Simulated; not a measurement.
A relaxed cell of CaBr₂ is given with its symmetry left out. The cell was found from a structure generator's guess, not taken from experiment.

Method: DFT PBE, scalar-relativistic, plane waves, PAW. Cutoff 420 eV, Γ-centred mesh, Gaussian smearing, no spin polarisation.

```
Ca Br
1.0
    -2.15980    3.67721    3.16570
     2.15980   -3.67721    3.16570
     2.15980    3.67721   -3.16570
Ca Br
1 2
Direct
  0.34992 0.84992 0.50000
  0.98160 0.23177 0.74982
  0.48195 0.23177 0.25018
```

The zero of energy is the elements' standard structures at the same level; no fitted shifts are applied. The references include crystalline Br.

Problem. Find its symmetry and describe it.

Solution. Imm2 (No. 44). Conventional cell: a = 4.320 Å, b = 7.354 Å, c = 6.331 Å. Ca has 6 Br at 2.93–3.04 Å; around Br lie 3 Ca at 2.93–3.04 Å.

Problem. What is its formation energy per atom?

Solution. −1.963 eV/atom. A negative formation energy is needed for stability but isn't enough: competing phases decide.

Problem. Is it a metal?

Solution. No, the gap on the 6×6×6 mesh is 3.64 eV.

Problem. From what recipe could a structure generator have reached it?

Solution. One such recipe: 3-, 6-connected net, the two elements on its two kinds of vertex (Imm2, No. 44). Other recipes can lead to the same cell.

The last run used a 6×6×6 mesh for its 3-atom cell and Gaussian smearing of 0.02 eV. Kohn–Sham gaps at this level usually fall short of measured ones. The reference form of Br is held partly by dispersion forces, which this level lacks. A later test with randomly moved atoms came back to the same energy, though modes that don't fit the test's cell weren't probed.

Wall-clock times with 3 atoms in the input, where recorded: PBE single point, 5.8 s; PBE cell relaxation, 42 s. They ran on one thread of Arm Neoverse V2. Launch command: `dft run input.yaml --threads 1 --pin off --max-ram 2560MiB --backend cpu --events-out ev --progress --plain --runs-dir out`. This isn't a like-for-like benchmark. The hosts were shared with other jobs. The program was a development build.
